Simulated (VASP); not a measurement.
# CsI (R-3m) in VASP: a series of runs, part 2 of 2

VASP 6.6.1. The steps go on from the part before.

## Step 3: Single point, PBE (epitaxial_111 strain -0.3%)

INCAR

```
SYSTEM = CsI
ALGO     = Fast           ! electronic algorithm
EDIFF    = 1E-6           ! SCF threshold, eV
ENCUT    = 520            ! plane-wave cutoff, eV
GGA      = PE             ! functional
ISIF     = 2              ! what is computed and relaxed
ISMEAR   = -1             ! smearing method
LASPH    = .True.         ! aspherical terms in the spheres
LCHARG   = .True.         ! write CHGCAR
LELF     = .True.         ! ELF
LREAL    = .False.        ! projectors in reciprocal space
LVHAR    = .True.       
LWAVE    = .False.        ! write WAVECAR
NBANDS   = 15             ! bands
NELM     = 100            ! most SCF steps
PREC     = Accurate       ! precision mode
SIGMA    = 0.02           ! smearing width, eV
```

KPOINTS

```
k-points
0
Gamma
  6 6 6
  0 0 0
```

POSCAR

```
CsI
1.0
    0.0128475959      3.8932108931      3.8932108931
    3.8932108931      0.0128475959      3.8932108931
    3.8932108931      3.8932108931      0.0128475959
Cs I
1 1
Direct
    0.0000000000      0.0000000000      0.0000000000
    0.5000000000      0.5000000000      0.5000000000
```

Potentials or basis: VASP PAW PBE potentials, release 64 (Cs_sv, I).

The run is started by

```console
> cat potpaw_PBE.64/Cs_sv/POTCAR potpaw_PBE.64/I/POTCAR > POTCAR
> mpirun -np 1 vasp_std > vasp.out
```

OUTCAR:

```text
SYSTEM = CsI
   EDIFF = 1E-6
   ENCUT = 520
   GGA = PE
   ISIF = 2
   ISMEAR = -1
   LASPH = .True.
   LREAL = .False.
   NELM = 100
   PREC = Accurate

 ion  position               nearest neighbor table
   1  0.000  0.000  0.000-
   2  0.500  0.500  0.500-

  LATTYP: Found a trigonal (rhomboedric) cell.
 ALAT       =     5.5058466358
 COS(alpha) =     0.5032972595

  Lattice vectors:

 A1 = (   0.0128475959,   3.8932108931,   3.8932108931)
 A2 = (   3.8932108931,   0.0128475959,   3.8932108931)
 A3 = (   3.8932108931,   3.8932108931,   0.0128475959)

Analysis of symmetry for initial positions (statically):
=====================================================================
 Subroutine PRICEL returns:
 Original cell was already a primitive cell.

 Routine SETGRP: Setting up the symmetry group for a
 trigonal (rhombohedral) supercell.

 Subroutine GETGRP returns: Found 12 space group operations
 (whereof 12 operations were pure point group operations)
 out of a pool of 12 trial point group operations.

The static configuration has the point symmetry D_3d.

Analysis of symmetry for dynamics (positions and initial velocities):
=====================================================================
 Subroutine PRICEL returns:
 Original cell was already a primitive cell.

 Routine SETGRP: Setting up the symmetry group for a
 trigonal (rhombohedral) supercell.

 Subroutine GETGRP returns: Found 12 space group operations
 (whereof 12 operations were pure point group operations)
 out of a pool of 12 trial point group operations.

The dynamic configuration has the point symmetry D_3d.

 Subroutine INISYM returns: Found 12 space group operations
 (whereof 12 operations are pure point group operations),
 and found     1 'primitive' translations

----------------------------------------------------------------------------------------

                                     Primitive cell

  volume of cell :     117.4353

  direct lattice vectors                    reciprocal lattice vectors
     0.012847596  3.893210893  3.893210893    -0.129066173  0.128641656  0.128641656
     3.893210893  0.012847596  3.893210893     0.128641656 -0.129066173  0.128641656
     3.893210893  3.893210893  0.012847596     0.128641656  0.128641656 -0.129066173

  length of vectors
     5.505846636  5.505846636  5.505846636     0.223059248  0.223059248  0.223059248

  position of ions in fractional coordinates (direct lattice)
     0.000000000  0.000000000  0.000000000
     0.500000000  0.500000000  0.500000000

  ion indices of the primitive-cell ions
   primitive index   ion index
                 1           1
                 2           2

----------------------------------------------------------------------------------------

 KPOINTS: k-points

Automatic generation of k-mesh.
 Grid dimensions read from file:
 generate k-points for:    6    6    6

 Generating k-lattice:

  Cartesian coordinates                     Fractional coordinates (reciprocal lattice)
    -0.021511029  0.021440276  0.021440276     0.166666667 -0.000000000 -0.000000000
[... 42 lines left out ...]
   number of dos      NEDOS =    301   number of ions     NIONS =      2
   total plane-waves  NPLWV =  74088
   dimension x,y,z NGX =    42 NGY =   42 NGZ =   42
   dimension x,y,z NGXF=    84 NGYF=   84 NGZF=   84
   ions per type =               1   1
   NGX,Y,Z   is equivalent  to a cutoff of  12.68, 12.68, 12.68 a.u.
   NGXF,Y,Z  is equivalent  to a cutoff of  25.36, 25.36, 25.36 a.u.
 SYSTEM =  CsI
   PREC   = accura    normal or accurate (medium, high low for compatibility)
   ISTART =      0    job   : 0-new  1-cont  2-samecut
   ICHARG =      2    charge: 1-file 2-atom 10-const
   ISPIN  =      1    spin polarized calculation?
   LNONCOLLINEAR =      F non collinear calculations
   LSORBIT =      F    spin-orbit coupling
   LASPH  =      T    aspherical Exc in radial PAW
   ENCUT  =  520.0 eV  38.22 Ry    6.18 a.u.  10.24 10.24 10.24*2*pi/ulx,y,z
   NELM   =    100;   NELMIN=  2; NELMDL= -5     # of ELM steps
   EDIFF  = 0.1E-05   stopping-criterion for ELM
   LREAL  =      F    real-space projection
   EDIFFG = 0.1E-04   stopping-criterion for IOM
   NSW    =      0    number of steps for IOM
   IBRION =     -1    ionic relax: 0-MD 1-quasi-New 2-CG
   NFREE  =      0    steps in history (QN), initial steepest desc. (CG)
   ISIF   =      2    stress and relaxation
   ISYM   =      2    0-nonsym 1-usesym 2-fastsym
   POTIM  = 0.5000    time-step for ionic-motion
   TEBEG  =    0.0;   TEEND  =   0.0 temperature during run
   PSTRESS=    0.0 pullay stress
   NELECT =      16.0000    total number of electrons
   NUPDOWN=      -1.0000    fix difference up-down
   EMIN   =  10.00;   EMAX   =-10.00  energy-range for DOS
   EFERMI =   0.00;   METHOD = LEGACY
   ISMEAR =    -1;   SIGMA  =   0.02  broadening in eV -4-tet -1-fermi 0-gaus
   EFERMI_NEDOS =   21; number of points for ismear=-14 and -15
   IALGO  =     68    algorithm
   IMIX   =      4    mixing-type and parameters
     AMIX     =   0.40;   BMIX     =  1.00
     AMIX_MAG =   1.60;   BMIX_MAG =  1.00
  volume/ion in A,a.u.               =      58.72       396.25
  Fermi-wavevector in a.u.,A,eV,Ry     =   0.842394  1.591894  9.655070  0.709628
  Thomas-Fermi vector in A             =   1.957093
   LORBIT       =      0    0 simple, 1 ext, 2 COOP (PROOUT), +10 PAW based schemes
   GGA     = PE    functional components
   LHFCALC =     F    Hartree Fock is set to
   AEXX    =    0.0000 exact exchange contribution
   IVDW    =     0    specifies the selected vdW correction
   LEPSILON=     F    determine dielectric tensor
   LRPA    =     F    only Hartree local field effects (RPA)
 non-spin polarized calculation
 RMM-DIIS sequential band-by-band and
  energy-cutoff  :      520.00
  volume of cell :      117.44
 maximum number of plane-waves:      3172
 NGX is ok and might be reduce to    42
   NGX = 21   NGY = 21   NGZ = 21

 number of electron      15.9999998 magnetization

 Free energy of the ion-electron system (eV)
  ---------------------------------------------------
  ext. energy  EPLUGINS =         0.00000000
  ---------------------------------------------------
  free energy    TOTEN  =        -5.50378343 eV

  energy without entropy =       -5.50378343  energy(sigma->0) =       -5.50378343

 E-fermi :  -0.2230     XC(G=0):  -6.7791

 val. band max:       -0.6893606626   @ k =   0.0000   0.0000   0.0000
 cond. band min:       3.2333071879   @ k =   0.0000   0.0000   0.0000
 fundamental gap:      3.9226678504
 Fermi energy:        -0.2230292302

 k-point     1 :       0.0000    0.0000    0.0000
  band No.  band energies     occupation
      1     -20.6250      2.00000
      2     -10.8910      2.00000
      3      -7.4240      2.00000
      4      -7.4237      2.00000
      5      -7.4237      2.00000
      6      -0.6954      2.00000
      7      -0.6894      2.00000
      8      -0.6894      2.00000
      9       3.2333      0.00000
     10       4.9555      0.00000
     11       4.9840      0.00000
     12       4.9840      0.00000
     13       5.5318      0.00000
     14       5.5318      0.00000
[... 401 lines left out ...]
      2     -10.8763      2.00000
      3      -7.5660      2.00000
      4      -7.5159      2.00000
      5      -7.4260      2.00000
      6      -1.0433      2.00000
      7      -0.9550      2.00000
      8      -0.8589      2.00000
      9       4.3621      0.00000
     10       5.7631      0.00000
     11       5.8271      0.00000
     12       6.3754      0.00000
     13       7.1181      0.00000
     14       7.6824      0.00000
     15       8.5045      0.00000

 [... further k-points ...]

------------------------ aborting loop because EDIFF is reached ----------------------------------------

  FORCE on cell =-STRESS in cart. coord.  units (eV):
  Direction    XX          YY          ZZ          XY          YZ          ZX
  --------------------------------------------------------------------------------------
  -------------------------------------------------------------------------------------
  Total        0.2212718      0.2212718      0.2212718     -0.0053577     -0.0053577     -0.0053577
  in kB        3.0188252      3.0188252      3.0188252     -0.0730958     -0.0730958     -0.0730958
  external PRESSURE =       3.0188252 kB  Pullay stress =       0.0000000 kB

 VOLUME and BASIS-vectors are now :
 -----------------------------------------------------------------------------
  energy-cutoff  :      520.00
  volume of cell :      117.44
      direct lattice vectors                 reciprocal lattice vectors
     0.012847596  3.893210893  3.893210893    -0.129066173  0.128641656  0.128641656
     3.893210893  0.012847596  3.893210893     0.128641656 -0.129066173  0.128641656
     3.893210893  3.893210893  0.012847596     0.128641656  0.128641656 -0.129066173

 POSITION                                       TOTAL-FORCE (eV/Angst)
 -----------------------------------------------------------------------------------
      0.00000      0.00000      0.00000         0.000000     -0.000000     -0.000000
      3.89963      3.89963      3.89963        -0.000000      0.000000      0.000000
 -----------------------------------------------------------------------------------
    total drift:                               -0.000000     -0.000000     -0.000000

  FREE ENERGIE OF THE ION-ELECTRON SYSTEM (eV)
  ---------------------------------------------------
  free  energy   TOTEN  =        -5.5037834326 eV

  energy  without entropy=       -5.5037834326  energy(sigma->0) =       -5.50378343
```

Run time: 1.7 min. Hardware: 1 thread of AMD EPYC 7R13 (Zen 3), shared host; peak memory 0.24 GiB.

What came out:

```yaml
Free_energy: -5.5038 eV
Pressure: 0.3 GPa
Band_gap_on_the_k_mesh: 3.92 eV, direct
```

Levels at points of the mesh, in eV from the valence-band top:
| k point | band 4 | band 5 | band 6 | band 7 | band 8 | band 9 | band 10 | band 11 | band 12 | band 13 |
| --- | --- | --- | --- | --- | --- | --- | --- | --- | --- | --- |
| (0.00, 0.00, 0.00) | -6.73 | -6.73 | -0.01 | 0.00 | 0.00 | 3.92 | 5.64 | 5.67 | 5.67 | 6.22 |
| (0.50, 0.00, 0.00) | -6.74 | -6.69 | -0.79 | -0.35 | -0.34 | 5.89 | 6.37 | 7.36 | 7.39 | 8.24 |
| (0.50, 0.50, 0.00) | -6.80 | -6.80 | -0.30 | -0.10 | -0.10 | 4.47 | 5.91 | 6.99 | 7.38 | 7.93 |
| (0.50, 0.50, 0.50) | -6.74 | -6.69 | -0.79 | -0.34 | -0.34 | 5.89 | 6.36 | 7.37 | 7.37 | 8.26 |

Caveat: spin-orbit coupling is left out, which moves the levels of the heavy elements.
